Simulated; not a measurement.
Structure search for YbAg2F2

Computed with an electronic-structure code, DFT PBE, scalar-relativistic, plane waves, PAW. Settings: cutoff 420 eV, Γ-centred meshes spaced at most about 0.3 Å⁻¹, and about 0.25 Å⁻¹ or finer for metals (2π included), Gaussian smearing. Spin is collinear.

Energies over the elements count from the elements' standard structures at the same level (F₂ as a molecule), with no fitted energy shifts.

Temperature and zero-point effects are left out. Only the structures computed here compete, so a lower one can exist. The k mesh leaves some 4 meV/atom of noise in the energy of each metallic cell. No dispersion correction is applied, so the spacing and binding between layers, chains or molecules are poorly described (R-3m, P-3m1), and this can change margins and order among such cells. The 4f shell of Yb is treated without a Hubbard U. Another magnetic order may lie lower.

Invented guesses were relaxed alike, and ends that match in structure, energy and magnetic state were merged. ΔE counts from the first row. Coordination counts F atoms around Ag and Yb (those within 1.25 times the shortest such distance or 1.15 times the sum of covalent radii, 1.27 where that leaves under three; a plus sign parts nearer from farther groups; the shortest distance is added where it exceeds 1.18 times the sum of covalent radii). The ends were matched against large subsets of the Crystallography Open Database and the Materials Project, so a missing match doesn't prove that a structure is unreported.

```
#           reached from  type and space group  atoms  Å³/atom             coordination  ΔE (meV/atom)  gap on mesh (eV)           moments  in databases
1            random cell         P4mm (No. 99)     10     20.1  Yb 4, Ag 1+1 from 2.8 Å              0              0.00   opposed, 0.4 μB      no match
2            random cell       P-4m2 (No. 115)      5     23.0    Yb 4, Ag 1 from 2.8 Å             40              0.00  parallel, 0.2 μB      no match
3            random cell        R-3m (No. 166)      5     21.8    Yb 6, Ag 3 from 3.6 Å             41              0.00  parallel, 0.2 μB      no match
4  YbMn2Sb2 type (P-3m1)       P-3m1 (No. 164)      5     21.9    Yb 6, Ag 3 from 3.7 Å             41              0.00  parallel, 0.2 μB      no match
```

The lowest: Space group P4mm (No. 99), tetragonal, a = 4.000 Å, c = 6.280 Å. Around Yb lie 4 F at 2.17 Å and 4 Ag at 3.30 Å; Ag has 1 F at 2.81 Å, 4 Ag at 2.83 Å and 2 Yb at 3.30 Å; around F lie 2 Yb at 2.17 Å and 1 Ag at 2.81 Å. The opposed moments need a cell of 10 atoms. Its energy over the elements is −1.86 eV/atom. It lies below the elements, which doesn't yet make it stable against other compounds or structures. An observed structure of this formula, if there is one, may be missing.

```cif
data_structure
_symmetry_space_group_name_H-M 'P4mm'
_symmetry_Int_Tables_number 99
_cell_length_a 3.9996
_cell_length_b 3.9996
_cell_length_c 6.2798
_cell_angle_alpha 90.000
_cell_angle_beta 90.000
_cell_angle_gamma 90.000
_cell_volume 100.46
loop_
_atom_site_label
_atom_site_type_symbol
_atom_site_symmetry_multiplicity
_atom_site_Wyckoff_symbol
_atom_site_fract_x
_atom_site_fract_y
_atom_site_fract_z
_atom_site_occupancy
Yb1 Yb 1 b 0.50000 0.50000 0.56963 1
Ag1 Ag 2 c 0.50000 0.00000 0.15131 1
F1 F 2 c 0.50000 0.00000 0.70418 1
```

The second: Space group P-4m2 (No. 115), tetragonal, a = 3.982 Å, c = 7.236 Å. Around Yb lie 4 F at 2.15 Å; around Ag lie 4 Ag at 2.82 Å and 1 F at 2.82 Å; around F lie 2 Yb at 2.15 Å and 1 Ag at 2.82 Å. Counting F atoms around Ag and Yb, the first has Yb 4, Ag 1+1 from 2.8 Å and the second has Yb 4, Ag 1 from 2.8 Å. Cells relaxed within their symmetry can be saddle points. Some types were kept out of the candidates beforehand, so the set may lack a known form.
